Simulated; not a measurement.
All numbers below come from DFT PBE, scalar-relativistic, plane waves, PAW. Several structures of Si2Sn were relaxed, and the powder pattern of one of them was computed from 10° to 70° in 2θ (λ = 1.5406 Å; lines under 1 % are left out).

Cu Kα1 powder pattern (kinematic, no thermal factors).
| 2θ (°) | relative intensity |
| --- | --- |
| 17.57 | 17 |
| 27.21 | 30 |
| 32.58 | 100 |
| 35.58 | 12 |
| 45.36 | 27 |
| 48.09 | 24 |
| 51.59 | 7 |
| 54.55 | 3 |
| 56.13 | 4 |
| 59.29 | 17 |
| 61.23 | 14 |
| 62.01 | 10 |
| 68.25 | 8 |

**Question.** Which structure gives it?
A.

Space group Fm-3m (No. 225). a = 6.562 Å, b = 6.562 Å, c = 6.562 Å, α = 90.00°, β = 90.00°, γ = 90.00°
| atom | site | symmetry | x | y | z |
| --- | --- | --- | --- | --- | --- |
| Si | 8c | -43m | 0.2500 | 0.7500 | 0.7500 |
| Sn | 4a | m-3m | 0.0000 | 0.0000 | 0.0000 |

B.

Space group P-3m1 (No. 164). a = 3.781 Å, b = 3.781 Å, c = 5.042 Å, α = 90.00°, β = 90.00°, γ = 120.00°
```tsv
atom	site	symmetry	x	y	z
Si	2d	3m.	0.3333	0.6667	0.6009
Sn	1a	-3m.	0.0000	0.0000	0.0000
```

C.

Space group C2/m (No. 12). a = 4.788 Å, b = 4.786 Å, c = 5.533 Å, α = 90.00°, β = 108.26°, γ = 90.00°
```
atom  site  symmetry       x       y       z
  Si    4i         m  0.2759  0.0000  0.5690
  Sn    2a       2/m  0.0000  0.0000  0.0000
```

**Answer.** B. Its strongest line, at 2θ = 32.58°, has d = λ/(2 sin θ) = 2.746 Å and is the (1 0 1) reflection of the conventional P-3m1 cell with a = 3.781 Å, c = 5.042 Å. The others have their strongest lines at 23.5° (A); 27.0° (C).

The cells needn't be stable.
